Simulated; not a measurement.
These are results of an electronic-structure code, DFT PBE, scalar-relativistic, plane waves, PAW, and for the lanthanide a 4f-in-core norm-conserving potential, not measurements. Settings: cutoff 630 eV, Γ-centred meshes spaced at most about 0.3 Å⁻¹, and about 0.25 Å⁻¹ or finer for metals (2π included), Gaussian smearing. No spin polarisation.

Each guess is relaxed in cell and atoms at zero pressure, on a coarse mesh first where it starts far from rest and then on a converged one. The steps can't lower the symmetry of the start, but it can rise. Energies are static (0 K, no zero-point motion).

Two unrelaxed guesses for Li₃Dy:

A.

```cif
data_structure
_symmetry_space_group_name_H-M 'Pm-3m'
_symmetry_Int_Tables_number 221
_cell_length_a 4.0687
_cell_length_b 4.0687
_cell_length_c 4.0687
_cell_angle_alpha 90.000
_cell_angle_beta 90.000
_cell_angle_gamma 90.000
_cell_volume 67.36
loop_
_atom_site_label
_atom_site_type_symbol
_atom_site_symmetry_multiplicity
_atom_site_Wyckoff_symbol
_atom_site_fract_x
_atom_site_fract_y
_atom_site_fract_z
_atom_site_occupancy
Li1 Li 3 d 0.50000 0.00000 0.00000 1
Dy1 Dy 1 a 0.00000 0.00000 0.00000 1
```

B.

```cif
data_structure
_symmetry_space_group_name_H-M 'Fm-3m'
_symmetry_Int_Tables_number 225
_cell_length_a 6.6644
_cell_length_b 6.6644
_cell_length_c 6.6644
_cell_angle_alpha 90.000
_cell_angle_beta 90.000
_cell_angle_gamma 90.000
_cell_volume 296.00
loop_
_atom_site_label
_atom_site_type_symbol
_atom_site_symmetry_multiplicity
_atom_site_Wyckoff_symbol
_atom_site_fract_x
_atom_site_fract_y
_atom_site_fract_z
_atom_site_occupancy
Li1 Li 4 b 0.50000 0.00000 0.00000 1
Li2 Li 8 c 0.25000 0.75000 0.75000 1
Dy1 Dy 4 a 0.00000 0.00000 0.00000 1
```

Question: Where do they end, and which end is lower?

Answer: B ends lower, by 1.14 eV/atom. A: Pm-3m at 16.8 Å³/atom → Pm-3m (ReO3 type) at 65.7 Å³/atom; B: Fm-3m at 18.5 Å³/atom → Fm-3m (BiF3 (D0_3) type) at 23.1 Å³/atom. Counting all near atoms (those within 1.25 times the shortest distance at each site; a plus sign parts nearer from farther groups), the end of A has Li 2, Dy 6 and the end of B has Li 8+6, Dy 8+6. End of A. Conventional cell: a = 6.407 Å. Li has 2 Dy at 3.20 Å; around Dy lie 6 Li at 3.20 Å. End of B. Conventional cell: a = 7.172 Å. Around Li on a site of symmetry m-3m lie 8 Li at 3.11 Å and 6 Dy at 3.59 Å; Li on a site of symmetry -43m has 4 Dy at 3.11 Å, 4 Li at 3.11 Å and 6 Li at 3.59 Å; Dy has 8 Li at 3.11 Å and 6 Li at 3.59 Å.

Ends held by symmetry can be saddle points. Neither end is the lowest form computed: that has space group P4/mmm (No. 123) and lies 119 meV/atom below the better end. Even the lowest of the cells shown lies +0.23 eV/atom against the elements. Some candidate types were left out of the draw beforehand, so a known form may be missing.

The lanthanide is trivalent by construction, without f bands, f moments or other valences. The reference runs of the other elements, and any phases without the lanthanide, used 420 eV, which shifts energies against them by under 10 meV/atom. The lanthanide's reference is the lowest of its hcp, dhcp and fcc cells.
